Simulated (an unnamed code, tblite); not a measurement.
ZrS₂: GFN1-xTB, run from Python

These are simulated results from tblite 0.8.0, not measurements. The cell was built from a prototype and was relaxed with r2SCAN in plane waves (unnamed code). Not every such cell is a known phase. All runs are without spin polarisation.

Space group Fm-3m (No. 225), cubic; a = 6.257 Å in the conventional setting, 20.41 Å³ an atom. Zr is surrounded by 8 S at 2.71 Å; S is surrounded by 4 Zr at 2.71 Å.

tblite solves periodic systems at the zone centre alone, so the script builds a cluster of 2×2×2 conventional cells (96 atoms), which folds in a coarse mesh of k points.

Input script:

```python
import json
from ase import Atoms
from ase.build import make_supercell
from ase.units import Bohr, GPa, Hartree
from tblite.interface import Calculator

atoms = Atoms(['Zr', 'S', 'S'],
              cell=[[-0.0, 3.128364, 3.128364], [3.128364, -0.0, 3.128364], [3.128364, 3.128364, 0.0]],
              scaled_positions=[[0.0, -0.0, -0.0], [0.25, 0.25, 0.25], [0.75, 0.75, 0.75]],
              pbc=True)
cluster = make_supercell(atoms, [[-2, 2, 2], [2, -2, 2], [2, 2, -2]])
calc = Calculator('GFN1-xTB', cluster.numbers, cluster.positions / Bohr, lattice=cluster.cell[:] / Bohr, periodic=cluster.pbc)
calc.set('temperature', 0.02 / Hartree)
calc.set('max-iter', 150)
res = calc.singlepoint()
levels = res.get('orbital-energies') * Hartree
nv = round(res.get('orbital-occupations').sum() / 2)
cells = len(cluster) // len(atoms)
out = {'energy_per_cell': res.get('energy') * Hartree / cells, 'homo': levels[nv - 1], 'lumo': levels[nv],
       'stress': (-res.get('virial') * Hartree / cluster.get_volume() / GPa).tolist(), 'charges': res.get('charges')[:len(atoms)].tolist(), 'electrons': 2 * nv / cells}
json.dump(out, open('results.json', 'w'))
for key, value in out.items():
    print(key, value)
```

Command: `python run.py`.

Output:

```
------------------------------------------------------------
  cycle        total energy    energy error   density error
------------------------------------------------------------
      1     -256.0553581252  -2.5565334E+02   1.0972113E+00
      2      192.0565009237   4.4811186E+02   3.3846036E+00
      3     -262.3536643656  -4.5441017E+02   8.3989797E-01
      4     -280.7567430948  -1.8403079E+01   4.0777166E-01
      5     -282.1072621656  -1.3505191E+00   3.5091417E-01
      6     -287.1266082471  -5.0193461E+00   3.3683877E-02
      7     -287.1283822166  -1.7739695E-03   3.3163098E-02
      8     -287.1146435446   1.3738672E-02   3.6300472E-02
      9     -287.1194715425  -4.8279979E-03   3.9330337E-02
     10     -287.1155318434   3.9396990E-03   3.8671638E-02
     11     -287.1747396785  -5.9207835E-02   7.8919484E-03
     12     -287.1615603513   1.3179327E-02   1.9526383E-02
     13     -287.1673128067  -5.7524554E-03   1.5529171E-02
     14     -287.1749523372  -7.6395305E-03   7.4215423E-03
     15     -287.1767634672  -1.8111300E-03   3.4190077E-03
     16     -287.1770145812  -2.5111396E-04   2.3953211E-03
     17     -287.1771738230  -1.5924179E-04   1.3591288E-03
     18     -287.1771762929  -2.4699625E-06   1.3483855E-03
     19     -287.1772421068  -6.5813881E-05   4.6579045E-04
     20     -287.1772437827  -1.6758598E-06   4.2367355E-04
     21     -287.1772392794   4.5032179E-06   5.3591101E-04
     22     -287.1772506078  -1.1328320E-05   1.1542901E-04
     23     -287.1772502220   3.8571807E-07   1.5004253E-04
     24     -287.1772509954  -7.7330827E-07   5.9528801E-05
     25     -287.1772511405  -1.4517877E-07   9.1545098E-06
------------------------------------------------------------

energy_per_cell -244.20284494380445
homo -6.697779306209665
lumo -6.694497699864174
stress [[0.18419190474352465, 1.9995426259477535e-05, 1.9995432228208476e-05], [1.9995426258894525e-05, 0.18419191374581095, 1.9995397676502857e-05], [1.999543222822397e-05, 1.999539767648675e-05, 0.184191908499606]]
charges [0.7992751470361601, -0.39965376905006983, -0.39969835080439364]
electrons 16.0
```

The cycle table is in hartree for the whole cluster, and the lines after it are in eV (the energy for one cell). The printed stress is in GPa and positive in compression, and the pressure is its mean diagonal.

GFN1-xTB gives no gap at the points read. On the same cell, plane-wave PBE (unnamed code, 8×8×8 k points and the special points) gives no gap (an overlap of 0.14 eV at the points read) and r2SCAN a gap of 0.13 eV; on shared hosts these took about 2.4 and 7.3 core-seconds on the 3-atom cell. Semilocal gaps usually lie below measured ones.

The same script was run on cells scaled at fixed shape and fractional coordinates:

```tsv
volume (Å³/atom)	energy (meV/atom)	pressure (GPa, positive in compression)	gap (eV)
17.96	88.7	12.63	0.00
19.19	20.4	5.51	0.00
20.41	0.0	0.18	0.00
21.64	14.4	-3.87	0.06
22.86	56.0	-6.98	0.11
```

A Birch-Murnaghan fit puts the minimum at 20.46 Å³/atom, 0.2 % above the given cell, with a bulk modulus of 76.2 GPa at fixed shape.

xTB was fitted mostly to molecules, and a small cluster samples few k points, so gaps, pressures and kinks along a curve can be far from a solid's.
